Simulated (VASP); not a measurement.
**Input and output of a VASP PBE single-point calculation on CdO (rocksalt)**

INCAR

```
ENCUT = 520
IBRION = -1
NSW = 0
LREAL = .FALSE.
LWAVE = .FALSE.
GGA = PE
NELM = 120
NBANDS = 16
ISIF = 2
PREC = Accurate
EDIFF = 1E-7
LASPH = .TRUE.
LCHARG = .FALSE.
ISMEAR = -1
SIGMA = 0.02
```

KPOINTS

```
KPOINTS created by Atomic Simulation Environment
0
Gamma
10 10 10
0 0 0
```

KPOINTS_OPT

```
special points
6
Reciprocal
0.0000000000 0.0000000000 0.0000000000 1
0.5000000000 0.0000000000 0.5000000000 1
0.5000000000 0.2500000000 0.7500000000 1
0.3750000000 0.3750000000 0.7500000000 1
0.5000000000 0.5000000000 0.5000000000 1
0.6250000000 0.2500000000 0.6250000000 1
```

POSCAR

```
Cd O
 1.0000000000000000
    -0.0000000000000000    2.3530013810387858    2.3530013810387858
     2.3530013810387858   -0.0000000000000000    2.3530013810387858
     2.3530013810387858    2.3530013810387858   -0.0000000000000000
 Cd  O
   1   1
Cartesian
  0.0000000000000000  0.0000000000000000  0.0000000000000000
  2.3530013810387858  2.3530013810387858  2.3530013810387858
```

VASP ran with the recommended PBE PAW datasets (18 valence electrons in the cell).

OSZICAR

```
N       E                     dE             d eps       ncg     rms          rms(c)
DAV:   1     0.109877934431E+03    0.10988E+03   -0.10451E+04  1600   0.115E+03
DAV:   2    -0.639785722076E+01   -0.11628E+03   -0.10639E+03  1720   0.282E+02
DAV:   3    -0.950781989778E+01   -0.31100E+01   -0.31051E+01  1936   0.508E+01
DAV:   4    -0.951479089531E+01   -0.69710E-02   -0.69709E-02  1824   0.232E+00
DAV:   5    -0.951481115486E+01   -0.20260E-04   -0.20260E-04  1960   0.114E-01    0.105E+01
DAV:   6    -0.776019712048E+01    0.17546E+01   -0.48925E+00  1992   0.377E+01    0.926E+00
DAV:   7    -0.772147499485E+01    0.38722E-01   -0.70065E-01  1600   0.794E+00    0.470E+00
DAV:   8    -0.770509022473E+01    0.16385E-01   -0.95560E-02  1600   0.274E+00    0.734E-01
DAV:   9    -0.770177317821E+01    0.33170E-02   -0.76285E-03  1776   0.911E-01    0.109E-01
DAV:  10    -0.770186707497E+01   -0.93897E-04   -0.79024E-04  1616   0.299E-01    0.395E-02
DAV:  11    -0.770190370785E+01   -0.36633E-04   -0.61169E-05  1824   0.769E-02    0.207E-02
DAV:  12    -0.770189937283E+01    0.43350E-05   -0.11215E-05  1616   0.334E-02    0.668E-03
DAV:  13    -0.770189923238E+01    0.14046E-06   -0.62844E-07  1688   0.835E-03    0.129E-03
DAV:  14    -0.770189916736E+01    0.65018E-07   -0.81723E-08  1392   0.265E-03
   1 F= -.77018992E+01 E0= -.77018150E+01  d E =-.168395E-03
       N       E                     dE             ncg
DAV:   1     0.159939860164E+04   -0.35036E+04      192
DAV:   2     0.876917983130E+03   -0.72248E+03      224
DAV:   3     0.858686758511E+03   -0.18231E+02      240
DAV:   4     0.858650014638E+03   -0.36744E-01      248
DAV:   5     0.858649902130E+03   -0.11251E-03      248
DAV:   6     0.858649901685E+03   -0.44555E-06      240
DAV:   7     0.858649901682E+03   -0.24419E-08      176
```

From OUTCAR

```
k-points           NKPTS =     47   k-points in BZ     NKDIM =     47   number of bands    NBANDS=     16

   NELECT =      18.0000    total number of electrons

   dimension x,y,z NGX =    28 NGY =   28 NGZ =   28
   dimension x,y,z NGXF=    56 NGYF=   56 NGZF=   56

  energy-cutoff  :      520.00
  volume of cell :       26.06
      direct lattice vectors                 reciprocal lattice vectors
     0.000000000  2.353001381  2.353001381    -0.212494563  0.212494563  0.212494563
     2.353001381  0.000000000  2.353001381     0.212494563 -0.212494563  0.212494563
     2.353001381  2.353001381  0.000000000     0.212494563  0.212494563 -0.212494563

 k-points in reciprocal lattice and weights: KPOINTS created by Atomic Simulation Env
   0.00000000  0.00000000  0.00000000       0.001
   0.10000000  0.00000000  0.00000000       0.008
   0.20000000  0.00000000  0.00000000       0.008
   0.30000000  0.00000000  0.00000000       0.008
   0.40000000  0.00000000  0.00000000       0.008
   0.50000000  0.00000000  0.00000000       0.004
   0.10000000  0.10000000  0.00000000       0.006
   0.20000000  0.10000000  0.00000000       0.024
   ...

 E-fermi :   2.0455

 k-point     1 :       0.0000    0.0000    0.0000
  band No.  band energies     occupation
      1     -15.3376      2.00000
      2      -4.7000      2.00000
      3      -4.7000      2.00000
      4      -4.7000      2.00000
      5      -4.3966      2.00000
      6      -4.3966      2.00000
      7       0.6849      2.00000
      8       0.6849      2.00000
      9       0.6849      2.00000
     10       1.5609      2.00000
     11      16.9818      0.00000
     12      19.0007      0.00000
     13      19.0007      0.00000
     14      19.0007      0.00000
     15      20.1210      0.00000
     16      20.1210      0.00000

 k-point     2 :       0.1000    0.0000    0.0000
  band No.  band energies     occupation
      1     -15.2691      2.00000
      2      -4.7399      2.00000
      3      -4.6834      2.00000
      4      -4.6834      2.00000
      5      -4.4629      2.00000
      6      -4.4629      2.00000
      7      -0.2047      2.00000
      8       0.8203      2.00000
      9       0.8203      2.00000
     10       2.5944      0.00000
     11      15.6659      0.00000
     12      18.1557      0.00000
     13      18.1557      0.00000
     14      18.4303      0.00000
     15      20.4132      0.00000
     16      20.4132      0.00000

 k-point     3 :       0.2000    0.0000    0.0000
  band No.  band energies     occupation
      1     -15.0841      2.00000
      2      -4.8912      2.00000
      3      -4.7962      2.00000
      4      -4.7962      2.00000
      5      -4.4592      2.00000
      6      -4.4592      2.00000
      7      -1.1211      2.00000
      8       1.1602      2.00000
      9       1.1602      2.00000
     10       3.9611      0.00000
     11      13.3255      0.00000
     12      16.6333      0.00000
     13      16.6333      0.00000
     14      18.5078      0.00000
     15      21.0507      0.00000
     16      21.0507      0.00000

 k-point     4 :       0.3000    0.0000    0.0000
  band No.  band energies     occupation
      1     -14.8420      2.00000
      2      -5.1835      2.00000
      3      -5.0322      2.00000
      4      -5.0322      2.00000
      5      -4.3243      2.00000
      6      -4.3243      2.00000
      7      -1.6290      2.00000
      8       1.5610      2.00000
      9       1.5610      2.00000
     10       5.1955      0.00000
     11      11.2490      0.00000
     12      15.2312      0.00000
     13      15.2312      0.00000
     14      18.8674      0.00000
     15      22.0069      0.00000
     16      22.0069      0.00000

 k-point     5 :       0.4000    0.0000    0.0000
  band No.  band energies     occupation
      1     -14.6333      2.00000
      2      -5.5006      2.00000
      3      -5.2157      2.00000
      4      -5.2157      2.00000
      5      -4.2006      2.00000
      6      -4.2006      2.00000
      7      -1.7854      2.00000
      8       1.8770      1.99956
      9       1.8770      1.99956
     10       6.0961      0.00000
     11       9.8127      0.00000
     12      14.2724      0.00000
     13      14.2724      0.00000
     14      19.3890      0.00000
     15      23.1869      0.00000
     16      23.1869      0.00000

 k-point     6 :       0.5000    0.0000    0.0000
  band No.  band energies     occupation
      1     -14.5498      2.00000
      2      -5.6375      2.00000
      3      -5.2829      2.00000
      4      -5.2829      2.00000
      5      -4.1518      2.00000
      6      -4.1518      2.00000
      7      -1.8012      2.00000
      8       1.9971      1.83690
      9       1.9971      1.83690
     10       6.4427      0.00000
     11       9.2831      0.00000
     12      13.9316      0.00000
     13      13.9316      0.00000
     14      19.7143      0.00000
     15      23.2083      0.00000
     16      23.9881      0.00000

 k-point     7 :       0.1000    0.1000    0.0000
  band No.  band energies     occupation
      1     -15.2489      2.00000
      2      -4.7445      2.00000
      3      -4.6634      2.00000
      4      -4.6634      2.00000
      5      -4.6115      2.00000
      6      -4.3718      2.00000
      7      -0.1074      2.00000
      8       0.6522      2.00000
      9       0.6522      2.00000
     10       2.9356      0.00000
     11      15.9098      0.00000
     12      17.4550      0.00000
     13      17.4550      0.00000
     14      17.7528      0.00000
     15      20.6457      0.00000
     16      22.2188      0.00000

 k-point     8 :       0.2000    0.1000    0.0000
  band No.  band energies     occupation
      1     -15.1106      2.00000
      2      -4.8626      2.00000
      3      -4.8132      2.00000
      4      -4.6674      2.00000
      5      -4.5749      2.00000
      6      -4.3608      2.00000
      7      -0.8078      2.00000
      8       0.7480      2.00000
      9       0.9380      2.00000
     10       4.0462      0.00000
     11      14.1556      0.00000
     12      15.8014      0.00000
     13      16.5130      0.00000
     14      17.9964      0.00000
     15      21.0884      0.00000
     16      22.9778      0.00000

 k-point     9 :       0.3000    0.1000    0.0000
  band No.  band energies     occupation
      1     -14.8981      2.00000
      2      -5.1216      2.00000
      3      -4.9666      2.00000
      4      -4.8347      2.00000
      5      -4.4475      2.00000
      6      -4.2706      2.00000
      7      -1.4298      2.00000
      8       1.0538      2.00000
      9       1.3453      2.00000
     10       5.2297      0.00000
     11      11.9231      0.00000
     12      14.5712      0.00000
     13      15.4604      0.00000
     14      18.8204      0.00000
     15      21.3518      0.00000
     16      23.4601      0.00000

 k-point    10 :       0.4000    0.1000    0.0000
  band No.  band energies     occupation
      1     -14.6873      2.00000
      2      -5.3585      2.00000
      3      -5.1474      2.00000
      4      -5.0500      2.00000
      5      -4.3025      2.00000
      6      -4.1697      2.00000
      7      -1.7141      2.00000
      8       1.4465      2.00000
      9       1.5908      2.00000
     10       6.2555      0.00000
     11      10.1827      0.00000
     12      13.6864      0.00000
     13      14.5754      0.00000
     14      19.6551      0.00000
     15      21.9128      0.00000
     16      24.1139      0.00000

 k-point    11 :       0.5000    0.1000    0.0000
  band No.  band energies     occupation
      1     -14.5651      2.00000
      2      -5.5236      2.00000
      3      -5.2150      2.00000
      4      -5.1983      2.00000
      5      -4.1885      2.00000
      6      -4.1409      2.00000
      7      -1.7751      2.00000
      8       1.5892      2.00000
      9       1.7898      1.99999
     10       6.9070      0.00000
     11       9.2171      0.00000
     12      13.2359      0.00000
     13      14.1082      0.00000
     14      20.4834      0.00000
     15      22.0581      0.00000
     16      23.9732      0.00000

 k-point    12 :      -0.4000    0.1000    0.0000
  band No.  band energies     occupation
      1     -14.5888      2.00000
      2      -5.5034      2.00000
      3      -5.2287      2.00000
      4      -5.1459      2.00000
      5      -4.2080      2.00000
      6      -4.1492      2.00000
      7      -1.7539      2.00000
      8       1.3706      2.00000
      9       1.9593      1.97350
     10       6.7688      0.00000
     11       9.4299      0.00000
     12      13.2508      0.00000
     13      14.2232      0.00000
     14      20.6808      0.00000
     15      22.2810      0.00000
     16      22.6235      0.00000

 ...

  Total        1.1188589      1.1188589      1.1188589      0.0000000      0.0000000     -0.0000000
  in kB       68.8001447     68.8001447     68.8001447      0.0000000      0.0000000     -0.0000000
  external PRESSURE =      68.8001447 kB  Pullay stress =       0.0000000 kB

 POSITION                                       TOTAL-FORCE (eV/Angst)
 -----------------------------------------------------------------------------------
      0.00000      0.00000      0.00000        -0.000000     -0.000000     -0.000000
      2.35300      2.35300      2.35300         0.000000      0.000000      0.000000
 -----------------------------------------------------------------------------------
    total drift:                                0.000000      0.000000      0.000000

  FREE ENERGIE OF THE ION-ELECTRON SYSTEM (eV)
  ---------------------------------------------------
  free  energy   TOTEN  =        -7.7018991674 eV

  energy  without entropy=       -7.7017307720  energy(sigma->0) =       -7.70181497
```

```json
{"gap between bands v and c": "-0.44 eV (bands overlap: a metal)", "least direct gap": "0.88 eV", "pressure": "6.9 GPa"}
```

Band v is the last that the valence electrons fill when counted band by band, and c is the next.
